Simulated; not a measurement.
## PbCl4: from a trial structure to a relaxed crystal

Level of theory: DFT PBE, scalar-relativistic, plane waves, PAW. Cutoff 420 eV, Γ-centred k mesh, Gaussian smearing, no spin polarisation in the final step.

PbCl4 was placed on the sites of a reported SnF4 cell (I4/mmm, No. 139), with Pb in place of Sn, Cl in place of F, at a guessed volume.

```
CELL_PARAMETERS angstrom
-2.74002 2.74002 5.36503
2.74002 -2.74002 5.36503
2.74002 2.74002 -5.36503
ATOMIC_POSITIONS crystal
Pb 0.00000 0.00000 0.00000
Cl 0.23700 0.23700 0.00000
Cl 0.76300 0.76300 0.00000
Cl 0.50000 0.00000 0.50000
Cl 0.00000 0.50000 0.50000
```

Cell and atoms relax at zero pressure; the relaxation can't lower the symmetry of the start. After a coarse first stage the cell is made exact in the group found at 0.06 Å.

The zero of energy is the elements' standard structures at the same level (Cl₂ as a molecule); no fitted shifts are applied.

Problem. What does it relax into?

Solution. It keeps I4/mmm (No. 139). Conventional cell: a = 5.370 Å, c = 13.625 Å. Pb has 2 Cl at 2.42 Å and 4 Cl at 2.68 Å; Cl on Wyckoff site e (2 atoms of the primitive cell) is coordinated by 1 Pb at 2.42 Å; Cl on Wyckoff site c (2 atoms of the primitive cell) is coordinated by 2 Pb at 2.68 Å.

```xyz
5
Lattice="-2.6848 2.6848 6.8124 2.6848 -2.6848 6.8124 2.6848 2.6848 -6.8124" Properties=species:S:1:pos:R:3 pbc="T T T"
Pb    0.0000    0.0000    0.0000
Cl    0.0000    0.0000    2.4198
Cl    0.0000    0.0000   11.2049
Cl    0.0000    2.6848    0.0000
Cl    2.6848    0.0000    0.0000
```

Problem. What are its volume, energy, density and gap?

Solution. The volume per atom is 39.3 Å³ and the density is 3.0 g/cm³. The energy over the elements is -0.550 eV/atom. The gap on the 10×10×10 mesh is 0.48 eV.

The final run used a 10×10×10 mesh on its 5-atom cell and 0.02 eV smearing. Weakly bound directions are ill-defined at this level, which has no dispersion term. Spin–orbit coupling is left out. A structure relaxed within its symmetry needn't be a true minimum.

Cost: 4 runs of about 2.7 core-minutes in all, on Intel Xeon 6975P-C (Granite Rapids) (shared hosts).